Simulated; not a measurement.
What does the program print for the nuclei with this input?

The cell is a computed structure from the Materials Project (it need not be an observed phase), ions relaxed with PBE at fixed cell.

```yaml
crystal:
  lattice:
    - [0.0, 4.6110186847, 4.6110186847]
    - [4.6110186847, 0.0, 4.6110186847]
    - [4.6110186847, 4.6110186847, 0.0]
  atoms:
    - { symbol: Cd, position: [0.75, 0.75, 0.75] }
    - { symbol: Cd, position: [0.5, 0.5, 0.5] }
    - { symbol: In, position: [0.625, 0.125, 0.125] }
    - { symbol: In, position: [0.125, 0.125, 0.125] }
    - { symbol: In, position: [0.125, 0.625, 0.125] }
    - { symbol: In, position: [0.125, 0.125, 0.625] }
    - { symbol: O, position: [0.362442894, 0.362442894, 0.362442894] }
    - { symbol: O, position: [0.3373286819, 0.887557106, 0.887557106] }
    - { symbol: O, position: [0.887557106, 0.887557106, 0.3373286819] }
    - { symbol: O, position: [0.887557106, 0.3373286819, 0.887557106] }
    - { symbol: O, position: [0.362442894, 0.362442894, 0.9126713181] }
    - { symbol: O, position: [0.362442894, 0.9126713181, 0.362442894] }
    - { symbol: O, position: [0.887557106, 0.887557106, 0.887557106] }
    - { symbol: O, position: [0.9126713181, 0.362442894, 0.362442894] }
kpoints:
  mp_grid: { grid: [5, 5, 5] }
scf:
  occupations: { method: fermi_dirac, width: 0.02 }
hamiltonian:
  xc: r2scan
  pseudopotentials: { kind: paw }
output:
  forces: true
  stress: true
  populations: true
  efg:
    quadrupole_moments_barn: { In: 0.772, O: -0.02558 }
    contact_densities: true
```

```sh
dft run input.yaml --threads 1 --pin off --max-ram 2560MiB --backend cpu --events-out ev --progress --plain --runs-dir out
```

Of the output, the block on the nuclei alone is shown; the set-up, the SCF iterations, energies, forces and stress are cut. One atom of each set with nearly equal values is shown.

```
--- PAW observables at the nuclei: V_zz in 10²¹ V/m², potentials from the cell's mean, atoms counted from 1 ---
  atom   1  Cd V_zz =    +0.000000   η = 0.0000   by run symmetry: forbidden
            electrostatic potential = -7708.357961 V   contact ρ = 1035178.360900 e/Å³
  atom   3  In V_zz =    -4.714386   η = 0.0000   by run symmetry: allowed   C_q = -88.0029 MHz
            electrostatic potential = -7940.859583 V   contact ρ = 1132186.567473 e/Å³
  atom   7  O  V_zz =    +1.484746   η = 0.0000   by run symmetry: allowed   C_q = -0.9183 MHz
            electrostatic potential = -626.277459 V   contact ρ = 2152.917858 e/Å³
```

The run took 18 s of wall time (18 s of CPU time) and 1.1 GiB at its peak, on 1 thread of Intel Xeon 6975P-C (Granite Rapids) (x86_64; 48 cores open to the job, memory cap 2.5 GiB, no GPU), a shared host with a load of 0.6 a core.

Without spin–orbit coupling (the program notes it for Cd and In) the gradients can shift by some per cent, and by up to a factor of two, as the program warns.
